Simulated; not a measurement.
A plane-wave DFT run (scalar-relativistic PAW potentials unless the input names others): input and command.

```yaml
crystal:
  lattice:
    - [4.642127268, 0.0, 0.0]
    - [0.0, 4.642127268, 0.0]
    - [0.0, 0.0, 2.8214092314]
  atoms:
    - { symbol: Cr, position: [0.2984177559, 0.2984177559, 0.0] }
    - { symbol: Cr, position: [0.2015822441, 0.7984177559, 0.5] }
    - { symbol: Cr, position: [0.7015822441, 0.7015822441, 0.0] }
    - { symbol: Cr, position: [0.7984177559, 0.2015822441, 0.5] }
    - { symbol: C, position: [0.0, 0.0, 0.0] }
    - { symbol: C, position: [0.5, 0.5, 0.5] }
basis:
  ecutwfc: 420
kpoints:
  mp_grid: { grid: [8, 8, 14] }
hamiltonian:
  xc: pbe
scf:
  occupations: { method: gaussian, width: 0.1 }
  max_iter: 75
output:
  forces: true
  eigenvalues: true
  stress: true
relax:
  adjacent_minimum: "off"
  f_tol: 0.01
  max_steps: 80
  cell: { stress_tol: 0.05 }
total_charge: -4
```

```bash
dft run input.yaml --threads 1 --pin off --max-ram 2560MiB --backend cpu --events-out ev --progress --plain --runs-dir out
```

Abridged log:
```
The last accepted step is kept in <dir> (removed where the run ends without a failure and the disk answers)
Pseudopotentials: kind: paw
Pseudopotential: Cr, paw, valence charge 14, recommended cutoff 420 eV (normal)
Pseudopotential: C, paw, valence charge 4, recommended cutoff 420 eV (normal)
Functional definition: PBE
Crystal: 6 atoms, lattice volume = 60.800 Å³
Basis set: ecut = 420 eV, 1153 PW (Γ), exchange–correlation on 64×64×40 points (8 copies of the dense FFT grid, shifted against one another)
Bands: 41, of which v1, the nominal top of the filled ones, is band 34 counted from 1 (33 counted from 0)
Symmetry: 16 space group operations
Space group: P42/mnm (ITA 136), of the structure as read, at distance tolerance 3.9e-5 Å
k-points: 120 of 896
Initial density: superposition of atomic densities (neutral atoms scaled as one to the charged cell's electrons: chi_scale 0, normalization atom), corrected by the library's trained network
Initial wavefunctions: pseudopotential atomic-orbital guess
Functional: x = pbe(κ = 0.804, μ = 0.21951497), c = pbe(β = 0.06672455)
SCF iter   1: F=—  HF=-13958.485918 eV  |F-HF|=—  |Δ(HF+E_count)|=         —  Δρ=3.75e-1  dr2=6.91e1  ethr=1.77e-3  ⟨swp⟩=5.9  Hψ=17556  notcnv=0
SCF iter   2: F=—  HF=-13941.608580 eV  |F-HF|=—  |Δ(HF+E_count)|=    1.69e1  Δρ=4.68e-2  dr2=1.58e0  ethr=1.77e-3  ⟨swp⟩=4.0  Hψ=13463  notcnv=0  defer=130
SCF iter   3: F=—  HF=-13941.423648 eV  |F-HF|=—  |Δ(HF+E_count)|=   1.85e-1  Δρ=1.86e-2  dr2=3.15e-1  ethr=1.77e-3  ⟨swp⟩=2.5  Hψ=10786  notcnv=0  defer=94
SCF iter   4: F=—  HF=-13941.784766 eV  |F-HF|=—  |Δ(HF+E_count)|=   3.61e-1  Δρ=1.35e-2  dr2=8.88e-2  ethr=4.63e-4  ⟨swp⟩=2.3  Hψ=9753  notcnv=0  defer=94
SCF iter   5: F=—  HF=-13941.788574 eV  |F-HF|=—  |Δ(HF+E_count)|=   3.81e-3  Δρ=1.44e-3  dr2=1.44e-3  ethr=1.31e-4  ⟨swp⟩=2.1  Hψ=7812  notcnv=0  defer=93
SCF iter   6: F=—  HF=-13941.788132 eV  |F-HF|=—  |Δ(HF+E_count)|=   4.42e-4  Δρ=6.36e-4  dr2=3.43e-4  ethr=2.12e-6  ⟨swp⟩=2.3  Hψ=7362  notcnv=0  defer=91
SCF iter   7: F=—  HF=-13941.788024 eV  |F-HF|=—  |Δ(HF+E_count)|=   1.08e-4  Δρ=1.45e-4  dr2=8.17e-6  ethr=5.05e-7  ⟨swp⟩=2.0  Hψ=6642  notcnv=0  defer=91
SCF iter   8: F=—  HF=-13941.787939 eV  |F-HF|=—  |Δ(HF+E_count)|=   8.46e-5  Δρ=2.24e-5  dr2=2.63e-7  ethr=1.20e-8  ⟨swp⟩=2.0  Hψ=6839  notcnv=0  defer=91
   ...
SCF iter   6: F=-13919.617962 eV  HF=-13919.617962 eV  |F-HF|=3.64e-12  |Δ(HF+E_count)|=  3.64e-12  Δρ=7.92e-8  dr2=2.20e-12  ethr=1.00e-12  ⟨swp⟩=1.9  Hψ=10563  notcnv=0
SCF 9 converged in 6 iterations: F = -13919.617962 eV  dr2 = 2.20e-12
relax step   9: F+E_penalty+E_count = -13919.61796243 eV  Δ(F+E_penalty+E_count) = +1.176e-2 eV  max|allowed force component| = 1.778e-6 eV/Å  Δτ_max = 0.0000 Å  P = +0.001 GPa  Ω = 49.072 Å³  energy of the carried Pulay correction = +1.298e-5 eV  (6 SCF iters, dr2 threshold 6.34e-9 eV, accepted)
SCF iter   1: F=—  HF=-13919.617858 eV  |F-HF|=—  |Δ(HF+E_count)|=         —  Δρ=1.44e-6  dr2=4.37e-10  ethr=7.71e-8  ⟨swp⟩=3.3  Hψ=28969  notcnv=0
SCF iter   2: F=—  HF=-13919.617956 eV  |F-HF|=—  |Δ(HF+E_count)|=   9.74e-5  Δρ=6.92e-7  dr2=1.02e-10  ethr=1.00e-12  ⟨swp⟩=4.0  Hψ=11604  notcnv=0
SCF iter   3: F=-13919.617956 eV  HF=-13919.617956 eV  |F-HF|=1.27e-11  |Δ(HF+E_count)|=  2.18e-11  Δρ=4.33e-7  dr2=3.44e-11  ethr=1.00e-12  ⟨swp⟩=1.0  Hψ=4920  notcnv=0
SCF iter   4: F=-13919.617956 eV  HF=-13919.617956 eV  |F-HF|=9.09e-12  |Δ(HF+E_count)|=  1.82e-12  Δρ=1.99e-7  dr2=7.39e-12  ethr=1.00e-12  ⟨swp⟩=1.0  Hψ=4920  notcnv=0
SCF iter   5: F=-13919.617956 eV  HF=-13919.617956 eV  |F-HF|=5.46e-12  |Δ(HF+E_count)|=  7.28e-12  Δρ=7.88e-8  dr2=1.45e-12  ethr=1.00e-12  ⟨swp⟩=1.0  Hψ=4920  notcnv=0
SCF iter   6: F=-13919.617956 eV  HF=-13919.617956 eV  |F-HF|=1.82e-12  |Δ(HF+E_count)|=  1.27e-11  Δρ=4.60e-8  dr2=4.89e-13  ethr=1.00e-12  ⟨swp⟩=1.0  Hψ=4920  notcnv=0
SCF iter   7: F=-13919.617956 eV  HF=-13919.617956 eV  |F-HF|=3.64e-12  |Δ(HF+E_count)|=  5.46e-12  Δρ=2.55e-8  dr2=1.48e-13  ethr=1.00e-12  ⟨swp⟩=2.0  Hψ=10901  notcnv=0
SCF 10 converged in 7 iterations: F = -13919.617956 eV  dr2 = 1.48e-13
SCF converged after 7 iterations
Free energy (F): -13919.617956 eV
Harris-Foulkes:  -13919.617956 eV  (|F-HF|=3.64e-12)
Internal energy: -13919.590129 eV  (E = F + TS)
E sigma→0 (E₀):  -13919.604042 eV
Entropy (-TS):   -0.027827 eV (-4.638 meV/atom)
Fermi energy:    23.346284 eV
--- Forces (eV/Å), atoms counted from 1 ---
  atom   1  Cr     0.00000103     0.00000103     0.00000000
  atom   2  Cr    -0.00000103     0.00000103     0.00000000
  atom   3  Cr    -0.00000103    -0.00000103     0.00000000
  atom   4  Cr     0.00000103    -0.00000103     0.00000000
  atom   5  C      0.00000000     0.00000000     0.00000000
  atom   6  C      0.00000000     0.00000000     0.00000000
--- Stress (GPa, compression-positive) ---
       -0.002623       0.000000       0.000000
        0.000000      -0.002623       0.000000
        0.000000       0.000000       0.008010
  P = ⅓ Tr σ = 0.0009 GPa (0.009 kbar)
--- Relaxed structure (8 steps of the walk, 7 accepted, 2 SCFs on fresh bases) ---
  F+E_penalty+E_count = -13919.61795559 eV   max|allowed force component| = 1.029e-6 eV/Å   (the final SCF, on the basis selected at the relaxed cell)
  cell:  # Å, volume = 49.0717 Å³
    - [4.36433127, 0.0, 0.0]
    - [0.0, 4.36433127, 0.0]
    - [0.0, 0.0, 2.57629518]
  atoms:
    - { symbol: Cr, position: [0.29150008, 0.29150008, 0.0] }
    - { symbol: Cr, position: [0.20849991, 0.79150008, 0.5] }
    - { symbol: Cr, position: [0.70849991, 0.70849991, 0.0] }
    - { symbol: Cr, position: [0.79150008, 0.20849991, 0.5] }
    - { symbol: C, position: [0.0, 0.0, 0.0] }
    - { symbol: C, position: [0.5, 0.5, 0.5] }
```

Find the fault.

The fault is a net charge on a solid that should be neutral, 4 electrons a cell too many, offset by a uniform background, so that energy and pressure hang on that convention (total_charge: not typed → -4, the first being the value of the sound run). Setting it back cures it. The run converged all the same, with a total energy on another zero, a relaxed volume of 8.18 Å³/atom, pressure 0.00 GPa (with the neutralising background of the charged cell), largest force 0.000 eV/Å, no gap on the mesh, so convergence alone doesn't show that an input is right. A reference run from the same start on usual settings converged, and the end of its own relaxation has a relaxed volume of 10.13 Å³/atom, pressure 0.04 GPa, largest force 0.000 eV/Å, no gap on the mesh.

It took 3.4 min on 1 thread of Arm Neoverse V1 (shared host), peak memory 0.49 GiB.